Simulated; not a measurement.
# NaFeO2-type NaLuSe2

The computed numbers are results of PBE, scalar-relativistic (no spin polarisation) in a plane-wave PAW code at 420 eV, 10×10×10 k-mesh, Gaussian smearing of 0.05 eV; PAW files: the program's generated set soft_2.

```cif
data_structure
_symmetry_space_group_name_H-M 'P 1'
_symmetry_Int_Tables_number 1
_cell_length_a 7.3858
_cell_length_b 7.3858
_cell_length_c 7.3858
_cell_angle_alpha 31.978
_cell_angle_beta 31.978
_cell_angle_gamma 31.978
_cell_volume 100.40
loop_
_atom_site_label
_atom_site_type_symbol
_atom_site_fract_x
_atom_site_fract_y
_atom_site_fract_z
_atom_site_occupancy
Na1 Na 0.50000 0.50000 0.50000 1
Lu1 Lu 0.00000 0.00000 0.00000 1
Se1 Se 0.25814 0.25814 0.25814 1
Se2 Se 0.74186 0.74186 0.74186 1
```

The cell came from substitution into a structure type; whether the compound takes it is for experiment to say.

The cell above was scaled in volume, and shape and atoms were relaxed at each volume within its symmetry. Energies are counted from the cell above.

```
V (Å³/atom)  ΔE (meV/atom)  P (GPa)  gap on the mesh (eV)
      23.72           10.3      2.5                  1.77
      24.10            5.3      1.8                  1.82
      24.60            1.3      0.8                  1.87
      25.10            0.0      0.0                  1.92
      25.60            1.2     -0.8                  1.97
      26.10            4.6     -1.4                  2.01
      26.86           13.3     -2.3                  2.08
      27.61           25.8     -3.0                  2.13
```

**Question.** What do the points give for the equilibrium volume, the bulk modulus and its pressure derivative (third-order Birch–Murnaghan)?

**Answer.** V0 = 25.10 Å³/atom, B0 = 39 GPa, B0′ = 4.6.

B0·V0 = 39.3 GPa × 25.10 Å³ = 6.15 eV/atom sets the scale: near the minimum ΔE ≈ ½ B0 V0 x², with x = V/V0 − 1, and a pressure of 0.4 GPa squeezes the volume by about 1 %. At the ends of the curve: x = −5.5 % predicts 9.3 meV/atom and the run gives 10.3; x = +10.0 % predicts 30.7 meV/atom and the run gives 25.8. The lopsidedness is anharmonic: atoms resist being pushed together more than being pulled apart.

Semilocal functionals underestimate band gaps, commonly by a third or more. For elements this heavy, spin–orbit coupling would shift levels and gaps; it isn't included here.

Wall times with 4 atoms in the input, where recorded: PBE fixed-volume relaxation (7 runs), 57 to 76 s each; PBE single point, 80 s. They ran on 2 threads of Arm Neoverse V2. Launch command: `dft run input.yaml --threads 2 --pin off --max-ram 2662MiB --backend cpu --events-out ev --progress --plain --runs-dir out`. Each time covers all that its run computed. The hosts were shared, so the times are rough. The program was a development build.
